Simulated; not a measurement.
These are results of DFT PBE, scalar-relativistic, plane waves, PAW, not measurements. Settings: cutoff 420 eV, Γ-centred meshes spaced at most about 0.3 Å⁻¹, and about 0.25 Å⁻¹ or finer for metals (2π included), Gaussian smearing. Collinear spin in cells that started with moments and kept them past the coarse steps, no spin elsewhere.

These are static total energies at zero pressure.

Compare these two cells of CoW3, each relaxed at this level.

A. (no spin)

```xyz
4
Lattice="2.6844 0.0000 0.0000 0.0000 2.6844 0.0000 0.0000 0.0000 8.2072" Properties=species:S:1:pos:R:3 pbc="T T T"
Co    0.0000    0.0000    0.0000
W     1.3422    1.3422    1.8159
W     0.0000    0.0000    4.1036
W     1.3422    1.3422    6.3913
```

B. (site moments Co 1.4; W 0.2 (×2) μB)

```xyz
4
Lattice="4.3230 0.0000 0.0000 0.0000 4.3230 0.0000 0.0000 0.0000 3.2053" Properties=species:S:1:pos:R:3 pbc="T T T"
Co    0.0000    0.0000    0.0000
W     2.1615    0.0000    1.6026
W     0.0000    2.1615    1.6026
W     2.1615    2.1615    0.0000
```

Task: Which is lower in energy, and by how much?

Result: A is lower, by 34 meV/atom. A has Co and W ordered on fcc sites, space group P4/mmm (No. 123), 14.8 Å³/atom and no gap on its mesh; B has Co and W ordered on bcc sites, space group P4/mmm (No. 123), 15.0 Å³/atom and no gap. Counting all near atoms (those within 1.25 times the shortest distance at each site; a plus sign parts nearer from farther groups; a slash parts the counts of unlike sites), A has Co 12, W 4+8/8+4 and B has Co 8+6, W 8+6. Their magnetic states differ too. Even the lower one lies +0.17 eV/atom against the reference forms of the elements (uncorrected), so neither is stable at this level. In A, around Co lie 8 W at 2.63 Å and 4 Co at 2.68 Å; around W on a site of symmetry 4mm lie 4 Co at 2.63 Å, 4 W at 2.68 Å and 4 W at 2.97 Å; W on a site of symmetry 4/mmm is surrounded by 4 W at 2.68 Å and 8 W at 2.97 Å. In B, Co has 8 W at 2.69 Å, 4 W at 3.06 Å and 2 Co at 3.21 Å; around W on a site of symmetry mmm lie 4 Co at 2.69 Å, 4 W at 2.69 Å and 6 W at 3.06–3.21 Å; W on a site of symmetry 4/mmm is surrounded by 8 W at 2.69 Å, 4 Co at 3.06 Å and 2 W at 3.21 Å. Both come from invented guesses.

These runs have no spin–orbit coupling, which can matter for W. Another magnetic order may lie lower. Trial moments died out on the coarse mesh in P4/mmm; another magnetic start might hold. Cells relaxed within their symmetry can be saddle points.

Wall times with 4 atoms in the input, where recorded: PBE single point, 3.9 s; PBE cell relaxation (2 runs), 53 s to 2 min each. They ran on one thread of AMD EPYC 9R45 (Zen 5). Launch command: `dft run input.yaml --threads 1 --pin off --max-ram 2560MiB --backend cpu --events-out ev --progress --plain --runs-dir out`. Each time covers all that its run computed. The hosts were shared with other jobs. The program was a development build.
